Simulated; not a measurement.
Base run

Input (lattice in Å, positions in fractions of it)
```yaml
crystal:
  lattice:
    - [0, 2.84, 2.84]
    - [2.84, 0, 2.84]
    - [2.84, 2.84, 0]
  atoms:
    - { symbol: Yb, position: [0, 0, 0] }
    - { symbol: S, position: [0.5, 0.5, 0.5] }
kpoints:
  mp_grid: { grid: [6, 6, 6] }
hamiltonian:
  xc: pbe
  pseudopotentials:
    kind: all_electron
    nuclear_model: point
    lapw: { basis_error: "0.25 meV" }
scf:
  occupations: { method: fermi_dirac, width: 0.02 }
  convergence: { dr2_threshold: "1e-9 eV" }
  max_iter: 300
output:
  forces: true
  stress: true
  eigenvalues: true
```

These are results of an electronic-structure code, PBE, all-electron LAPW, point nucleus, not measurements.

It gives a pressure of -2.81 GPa.

What changes with a first-order correction from the scalar-relativistic equation to Dirac's equation for the inner shells S 2p, Yb 4p, Yb 4d and those below them?

The pressure goes up by 0.03 GPa.

The k-mesh is modest, so these values aren't fully converged in k.
